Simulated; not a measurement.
# SnO: relaxing cell and atoms

Wanted: the geometry at rest of SnO (a known structure type filled with other elements, at an estimated volume), relaxing cell and atoms, and its electronic structure there.

All numbers below are computed with an electronic-structure code (DFT, r2SCAN, no spin polarisation, plane waves, PAW).

## Step 1: The structure

Cell: a = 3.737 Å, b = 3.781 Å, c = 10.990 Å, α = 90.19°, β = 90.47°, γ = 98.00°. First neighbours, in Å: Sn1: 2 O at 2.19 to 2.33; Sn2: 2 O at 2.19 to 2.26; Sn3: 2 O at 2.01 to 2.02; Sn4: 2 O at 1.78 to 1.85; O5: 2 Sn at 2.01 to 2.19, 1 O at 2.02; O6: 1 O at 1.56, 2 Sn at 1.85 to 2.19; O7: 2 Sn at 2.02 to 2.26, 1 O at 2.02; O8: 1 O at 1.56, 1 Sn at 1.78.

As a file:

```
Sn O
1.0
     2.44964    2.82256    0.01534
     2.48293   -2.85167    0.00634
    -0.04821   -0.01750  -10.98945
Sn O
4 4
Direct
  0.01966 0.01600 0.98030
  0.04026 0.95791 0.49413
  0.50215 0.53156 0.74054
  0.56829 0.45085 0.23416
  0.43436 0.96547 0.64301
  0.62772 0.09926 0.12133
  0.05562 0.52755 0.63530
  0.91114 0.44524 0.12344
```

It starts from an earlier solution of the starting cell (checkpoint.read).

## Step 2: The relaxation

input.yaml

```yaml
crystal:
  lattice:
    - [2.44963826, 2.82256435, 0.01533959]
    - [2.48293132, -2.85166671, 0.00633759]
    - [-0.04821014, -0.01750064, -10.98945042]
  atoms:
    - { symbol: Sn, position: [0.019661, 0.016, 0.9803] }
    - { symbol: Sn, position: [0.040263, 0.95791, 0.494129] }
    - { symbol: Sn, position: [0.502146, 0.531558, 0.740535] }
    - { symbol: Sn, position: [0.568288, 0.450853, 0.234158] }
    - { symbol: O, position: [0.434359, 0.965474, 0.643006] }
    - { symbol: O, position: [0.627721, 0.099257, 0.121329] }
    - { symbol: O, position: [0.055623, 0.527549, 0.635303] }
    - { symbol: O, position: [0.911138, 0.445238, 0.123445] }
kpoints:
  mp_grid: { grid: [5, 5, 2], shift: [0.0, 0.5, 0.0] }
magnetization:
  spin_polarized: false
scf:
  occupations: { method: fermi_dirac }
  lower_state_search: "off"
hamiltonian:
  pseudopotentials: { kind: paw }
  xc: r2scan
basis:
  ecutwfc: 500
  fft_grid_basis: typed
relax:
  max_steps: 80
  cell: { p_target: 0.0 }
  f_tol: 0.03
output:
  forces: true
  stress: true
  eigenvalues: true
  bader: false
  populations: true
  elf: true
  write_potential: true
  volumetric_format: npy
  dos:
    e_range: [-12, 8]
    de: 0.05
    projected: { site_lists: { O: [O], Sn: [Sn] } }
  write_density: true
checkpoint:
  read: saved_state
```

On the command line:

```sh
dft run input.yaml --threads 2 --pin off --max-ram 3584MiB --backend cpu --events-out ev --progress --plain --runs-dir out
```

The log of the run:

```text
Warning: RAYON_NUM_THREADS=2 ignored (pool sized by the plan → 2); use --threads N
Engine: dft, aarch64-unknown-linux-gnu
Pseudopotentials: kind: paw
Pseudopotential: Sn, paw, valence charge 14, recommended cutoff 500 eV (meta_gga), Sn.paw
Pseudopotential: O, paw, valence charge 6, recommended cutoff 500 eV (meta_gga), O.paw
Functional definition: r2SCAN
  parameter k0 = 0.174
  parameter k1 = 0.065
  parameter a1 = 4.9479
  exchange = r2scan_x(k0 = k0, k1 = k1, a1 = a1)
  correlation = r2scan_c
Crystal: 8 atoms, lattice volume = 153.781 Å³
Basis set: ecut = 500 eV, 3885 PW (Γ), exchange–correlation on 120×120×324 points (64 copies of the dense FFT grid, shifted against one another)
Bands: 48, of which v1, the nominal top of the filled ones, is band 40 counted from 1 (39 counted from 0)
Symmetry: 1 space group operations
Space group: P1 (ITA 1), of the structure as read, at distance tolerance 5.4e-5 Å
k-points: 26 of 50 (time reversal used)
Non-local potential: Sn, projectors of the file, l = 0: 2, l = 1: 2, l = 2: 2, l = 3: 2
Non-local potential: O, projectors of the file, l = 0: 2, l = 1: 2, l = 2: 1
PAW form: soft (Blöchl's): semilocal exchange-correlation on the pseudo side does not see the compensation charge
PAW frozen core: Sn, regenerated for the run's functional (the file was generated under x = pbe(κ = 0.804, μ = 0.2195149727645171), c = pbe(β = 0.06672455060314922))
PAW frozen core: O, regenerated for the run's functional (the file was generated under x = pbe(κ = 0.804, μ = 0.2195149727645171), c = pbe(β = 0.06672455060314922))
PAW one-centre angular grid: Sn, 590 points (default); XC on 249 of its mesh's 2787 points in the sphere
PAW one-centre angular grid: O, 302 points (default); XC on 160 Gauss nodes
Initial density: read from a saved state, or passed on in memory by an earlier SCF of this step, an earlier step, the calling program or the single point that the run made first
Initial wavefunctions: pseudopotential atomic-orbital guess
Functional: x = r2scan, c = r2scan; τ floored in thin density (d = 2e-4 eV/Å³)
iter 1 solved again at ethr=1.29e-6 eV; its pass at ethr=3.10e-3 eV (dr2=1.03e-3 eV) is discarded
SCF iter   1: F=-26419.237039 eV  HF=-26419.144683 eV  |F-HF|=9.24e-2  |Δ(HF+E_count)|=         —  Δρ=1.80e-3  dr2=1.01e-3  dr2_τ=6.23e-3  ethr=1.29e-6  ⟨swp⟩=2.6  Hψ=7701  notcnv=0
preconditioner: auto → LDOS  [metal: Δε(μ)=0.049 eV  Ē_g=18.124 eV  σ=0.100 eV  W_gap=0.12  n_scr=42 (ndim 8)  ℏωp=26.8 eV  f_vac=0.022  D(μ)=2.35/eV (n_scr^D=4)  β→1.0]
SCF iter   2: F=-26419.241041 eV  HF=-26419.241056 eV  |F-HF|=1.56e-5  |Δ(HF+E_count)|=   9.64e-2  Δρ=4.03e-4  dr2=2.58e-4  dr2_τ=3.88e-5  ethr=1.27e-6  ⟨swp⟩=2.0  Hψ=2600  notcnv=0
SCF iter   3: F=-26419.241212 eV  HF=-26419.241209 eV  |F-HF|=3.52e-6  |Δ(HF+E_count)|=   1.53e-4  Δρ=1.54e-4  dr2=3.32e-5  dr2_τ=4.98e-6  ethr=3.23e-7  ⟨swp⟩=2.0  Hψ=2293  notcnv=0
SCF iter   4: F=-26419.241233 eV  HF=-26419.241234 eV  |F-HF|=1.24e-6  |Δ(HF+E_count)|=   2.54e-5  Δρ=6.71e-5  dr2=7.04e-6  dr2_τ=4.64e-7  ethr=4.15e-8  ⟨swp⟩=2.0  Hψ=2189  notcnv=0
SCF iter   5: F=-26419.241238 eV  HF=-26419.241238 eV  |F-HF|=6.50e-7  |Δ(HF+E_count)|=   3.99e-6  Δρ=2.22e-5  dr2=9.66e-7  dr2_τ=7.07e-8  ethr=8.80e-9  ⟨swp⟩=2.0  Hψ=1903  notcnv=0
SCF iter   6: F=-26419.241238 eV  HF=-26419.241238 eV  |F-HF|=9.38e-9  |Δ(HF+E_count)|=   7.95e-8  Δρ=3.90e-6  dr2=1.45e-8  dr2_τ=3.82e-9  ethr=1.25e-10  ⟨swp⟩=8.5  Hψ=9574  notcnv=0
SCF 1 converged in 6 iterations: F = -26419.241238 eV  dr2 = 1.45e-8
relax step   1: F+E_penalty+E_count = -26419.24123818 eV  Δ(F+E_penalty+E_count) = +0.000e0 eV  max|allowed force component| = 1.175e1 eV/Å  Δτ_max = 0.0000 Å  P = +13.029 GPa  Ω = 153.781 Å³  (6 SCF iters, dr2 threshold 1.00e-7 eV, accepted)
Crystal: 8 atoms, lattice volume = 152.568 Å³
Basis set: ecut = 500 eV, 3857 PW (Γ), exchange–correlation on 120×120×324 points (64 copies of the dense FFT grid, shifted against one another)
Initial density: handed on by an earlier stage of this run
Initial wavefunctions: those handed on with the density
SCF iter   1: F=-26422.029824 eV  HF=-26423.427311 eV  |F-HF|=1.40e0  |Δ(HF+E_count)|=         —  Δρ=3.39e-2  dr2=2.59e0  dr2_τ=4.42e0  ethr=3.10e-3  ⟨swp⟩=8.4  Hψ=5214  notcnv=0
preconditioner: auto → LDOS  [metal: Δε(μ)=0.246 eV  Ē_g=18.289 eV  σ=0.100 eV  W_gap=0.48  n_scr=42 (ndim 8)  ℏωp=26.9 eV  f_vac=0.023  D(μ)=0.80/eV (n_scr^D=2)  β→1.0]
SCF iter   2: F=-26417.802851 eV  HF=-26424.574688 eV  |F-HF|=6.77e0  |Δ(HF+E_count)|=    1.15e0  Δρ=3.96e-2  dr2=7.19e0  dr2_τ=3.33e-1  ethr=3.10e-3  ⟨swp⟩=3.6  Hψ=2701  notcnv=0  defer=7  recentre
SCF iter   3: F=-26423.503181 eV  HF=-26424.054230 eV  |F-HF|=5.51e-1  |Δ(HF+E_count)|=   5.20e-1  Δρ=1.65e-2  dr2=6.75e-1  dr2_τ=9.35e-3  ethr=3.10e-3  ⟨swp⟩=3.0  Hψ=1848  notcnv=0
SCF iter   4: F=-26423.964647 eV  HF=-26424.038723 eV  |F-HF|=7.41e-2  |Δ(HF+E_count)|=   1.55e-2  Δρ=4.80e-3  dr2=8.60e-2  dr2_τ=1.95e-3  ethr=8.44e-4  ⟨swp⟩=2.8  Hψ=1780  notcnv=0  defer=3
SCF iter   5: F=-26424.014522 eV  HF=-26424.017053 eV  |F-HF|=2.53e-3  |Δ(HF+E_count)|=   2.17e-2  Δρ=1.14e-3  dr2=4.00e-3  dr2_τ=1.29e-4  ethr=1.07e-4  ⟨swp⟩=2.0  Hψ=2575  notcnv=0  defer=3
SCF iter   6: F=-26424.016261 eV  HF=-26424.016613 eV  |F-HF|=3.52e-4  |Δ(HF+E_count)|=   4.40e-4  Δρ=5.90e-4  dr2=6.37e-4  dr2_τ=4.85e-5  ethr=5.00e-6  ⟨swp⟩=2.0  Hψ=1689  notcnv=0  defer=3
SCF iter   7: F=-26424.016580 eV  HF=-26424.016602 eV  |F-HF|=2.25e-5  |Δ(HF+E_count)|=   1.09e-5  Δρ=2.02e-4  dr2=6.51e-5  dr2_τ=6.36e-6  ethr=7.97e-7  ⟨swp⟩=2.0  Hψ=1618  notcnv=0  defer=3
SCF iter   8: F=-26424.016608 eV  HF=-26424.016611 eV  |F-HF|=3.31e-6  |Δ(HF+E_count)|=   8.47e-6  Δρ=7.34e-5  dr2=7.06e-6  dr2_τ=9.10e-7  ethr=8.13e-8  ⟨swp⟩=2.2  Hψ=2242  notcnv=0  defer=3
SCF iter   9: F=-26424.016611 eV  HF=-26424.016612 eV  |F-HF|=9.36e-7  |Δ(HF+E_count)|=   8.30e-7  Δρ=3.70e-5  dr2=1.79e-6  dr2_τ=2.23e-7  ethr=8.83e-9  ⟨swp⟩=2.0  Hψ=1743  notcnv=0  defer=3
SCF iter  10: F=-26424.016612 eV  HF=-26424.016612 eV  |F-HF|=1.41e-7  |Δ(HF+E_count)|=   1.08e-7  Δρ=1.64e-5  dr2=3.20e-7  dr2_τ=1.94e-8  ethr=1.00e-9  ⟨swp⟩=13.5  Hψ=9884  notcnv=0
SCF 2 converged in 10 iterations: F = -26424.016612 eV  dr2 = 3.20e-7
relax step   2: F+E_penalty+E_count = -26424.01661163 eV  Δ(F+E_penalty+E_count) = -4.775e0 eV  max|allowed force component| = 8.821e0 eV/Å  Δτ_max = 0.1966 Å  P = +3.927 GPa  Ω = 152.568 Å³  energy of the carried Pulay correction = +3.805e-4 eV  (10 SCF iters, dr2 threshold 8.00e-7 eV, accepted)
Crystal: 8 atoms, lattice volume = 150.150 Å³
Basis set: ecut = 500 eV, 3797 PW (Γ), exchange–correlation on 120×120×324 points (64 copies of the dense FFT grid, shifted against one another)
iter 1 solved again at ethr=1.08e-3 eV; its pass at ethr=3.10e-3 eV (dr2=8.62e-1 eV) is discarded
SCF iter   1: F=-26427.160377 eV  HF=-26427.033178 eV  |F-HF|=1.27e-1  |Δ(HF+E_count)|=         —  Δρ=2.12e-2  dr2=8.74e-1  dr2_τ=4.78e0  ethr=1.08e-3  ⟨swp⟩=1.0  Hψ=6776  notcnv=0
preconditioner: auto → Resta (q_TF=auto, 2.457 Å⁻¹)  ε∞=3.1  [insulator: Δε(μ)=0.793 eV  Ē_g=18.734 eV  σ=0.100 eV  W_gap=0.96  n_scr=42 (ndim 8)  ℏωp=27.1 eV  f_vac=0.030  D(μ)=0.04/eV (n_scr^D=0)  ε∞_Penn≈3.1]
SCF iter   2: F=-26427.788120 eV  HF=-26427.847947 eV  |F-HF|=5.98e-2  |Δ(HF+E_count)|=   8.15e-1  Δρ=1.34e-2  dr2=1.57e-1  dr2_τ=3.49e-2  ethr=1.08e-3  ⟨swp⟩=3.9  Hψ=2280  notcnv=0
SCF iter   3: F=-26427.841056 eV  HF=-26427.841688 eV  |F-HF|=6.32e-4  |Δ(HF+E_count)|=   6.26e-3  Δρ=6.34e-3  dr2=3.85e-2  dr2_τ=2.10e-3  ethr=1.96e-4  ⟨swp⟩=2.0  Hψ=2200  notcnv=0  defer=19
SCF iter   4: F=-26427.845108 eV  HF=-26427.848335 eV  |F-HF|=3.23e-3  |Δ(HF+E_count)|=   6.65e-3  Δρ=2.08e-3  dr2=5.56e-3  dr2_τ=7.58e-4  ethr=4.81e-5  ⟨swp⟩=2.0  Hψ=1811  notcnv=0  defer=19
SCF iter   5: F=-26427.847953 eV  HF=-26427.847956 eV  |F-HF|=3.65e-6  |Δ(HF+E_count)|=   3.78e-4  Δρ=5.13e-4  dr2=3.59e-4  dr2_τ=2.35e-5  ethr=6.95e-6  ⟨swp⟩=3.0  Hψ=2351  notcnv=0  defer=19
SCF iter   6: F=-26427.847990 eV  HF=-26427.848050 eV  |F-HF|=5.95e-5  |Δ(HF+E_count)|=   9.35e-5  Δρ=3.09e-4  dr2=1.39e-4  dr2_τ=1.55e-5  ethr=4.49e-7  ⟨swp⟩=2.2  Hψ=1857  notcnv=0  defer=19
SCF iter   7: F=-26427.848055 eV  HF=-26427.848055 eV  |F-HF|=1.82e-7  |Δ(HF+E_count)|=   5.29e-6  Δρ=8.68e-5  dr2=1.09e-5  dr2_τ=1.22e-6  ethr=1.73e-7  ⟨swp⟩=2.0  Hψ=1736  notcnv=0  defer=19
SCF iter   8: F=-26427.848059 eV  HF=-26427.848059 eV  |F-HF|=2.58e-7  |Δ(HF+E_count)|=   3.55e-6  Δρ=2.22e-5  dr2=8.12e-7  dr2_τ=4.02e-8  ethr=1.36e-8  ⟨swp⟩=2.0  Hψ=1641  notcnv=0  defer=19
SCF iter   9: F=-26427.848059 eV  HF=-26427.848059 eV  |F-HF|=3.08e-7  |Δ(HF+E_count)|=   5.68e-7  Δρ=1.79e-5  dr2=4.26e-7  dr2_τ=5.21e-8  ethr=1.00e-9  ⟨swp⟩=15.0  Hψ=9924  notcnv=0
SCF 3 converged in 9 iterations: F = -26427.848059 eV  dr2 = 4.26e-7
relax step   3: F+E_penalty+E_count = -26427.84805903 eV  Δ(F+E_penalty+E_count) = -3.831e0 eV  max|allowed force component| = 3.723e0 eV/Å  Δτ_max = 0.1988 Å  P = +0.402 GPa  Ω = 150.150 Å³  energy of the carried Pulay correction = +1.148e-3 eV  (9 SCF iters, dr2 threshold 8.00e-7 eV, accepted)
[... from here on, the SCF cycles and remarks between the steps are left out ...]
relax step   4: F+E_penalty+E_count = -26429.12329275 eV  Δ(F+E_penalty+E_count) = -1.275e0 eV  max|allowed force component| = 9.490e-1 eV/Å  Δτ_max = 0.1949 Å  P = +2.248 GPa  Ω = 148.629 Å³  energy of the carried Pulay correction = +1.637e-3 eV  (8 SCF iters, dr2 threshold 8.00e-7 eV, accepted)
relax step   5: F+E_penalty+E_count = -26429.35655259 eV  Δ(F+E_penalty+E_count) = -2.333e-1 eV  max|allowed force component| = 2.574e-1 eV/Å  Δτ_max = 0.1683 Å  P = +0.699 GPa  Ω = 141.875 Å³  energy of the carried Pulay correction = +3.870e-3 eV  (8 SCF iters, dr2 threshold 8.00e-7 eV, accepted)
```

[end of part 1 of 2]

The run behind this (8 atoms in its input) took 6 min on 2 threads of Arm Neoverse V2. The host was shared with other jobs. The program was a development build.
